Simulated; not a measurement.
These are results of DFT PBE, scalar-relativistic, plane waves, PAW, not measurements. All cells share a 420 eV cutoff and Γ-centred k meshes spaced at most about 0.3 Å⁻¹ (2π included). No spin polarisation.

All energies are static (0 K, no zero-point motion).

Two forms of YAlC6N6 were relaxed alike.

1.

Space group Fm-3m (No. 225). a = 11.257 Å, b = 11.257 Å, c = 11.257 Å, α = 90.00°, β = 90.00°, γ = 90.00°
```csv
atom,site,symmetry,x,y,z
Y,4b,m-3m,0.5000,0.0000,0.0000
Al,4a,m-3m,0.0000,0.0000,0.0000
C,24e,4m.m,0.1859,0.0000,0.0000
N,24e,4m.m,0.2895,0.0000,0.0000
```

2.

Space group Fm-3m (No. 225). a = 11.309 Å, b = 11.309 Å, c = 11.309 Å, α = 90.00°, β = 90.00°, γ = 90.00°
```json
{"atom": "Y", "site": "4a", "symmetry": "m-3m", "x": "0.0000", "y": "0.0000", "z": "0.0000"}
{"atom": "Al", "site": "4b", "symmetry": "m-3m", "x": "0.5000", "y": "0.0000", "z": "0.0000"}
{"atom": "C", "site": "24e", "symmetry": "4m.m", "x": "0.2222", "y": "0.0000", "z": "0.0000"}
{"atom": "N", "site": "24e", "symmetry": "4m.m", "x": "0.3251", "y": "0.0000", "z": "0.0000"}
```

Question: Which placement of the atoms is lower in energy, and by how much?

Answer: Cell 1 is lower, by 49 meV/atom. The two share one framework of sites and differ in which element sits where. Cell 1 has space group Fm-3m (No. 225), 25.5 Å³/atom and a gap of 4.53 eV on its mesh; cell 2 has space group Fm-3m (No. 225), 25.8 Å³/atom and a gap of 4.50 eV. The shortest distance is 1.17 Å (C–N) in cell 1 and 1.16 Å (C–N) in cell 2. In cell 1, Y is surrounded by 6 N at 2.37 Å; Al has 6 C at 2.09 Å; C has 1 N at 1.17 Å and 1 Al at 2.09 Å; N has 1 C at 1.17 Å and 1 Y at 2.37 Å. In cell 2, Y has 6 C at 2.51 Å; Al has 6 N at 1.98 Å; around C lie 1 N at 1.16 Å and 1 Y at 2.51 Å; N has 1 C at 1.16 Å and 1 Al at 1.98 Å. Both come from invented guesses.

Kohn–Sham gaps at this level usually fall short of measured ones. Cells relaxed within their symmetry can be saddle points.
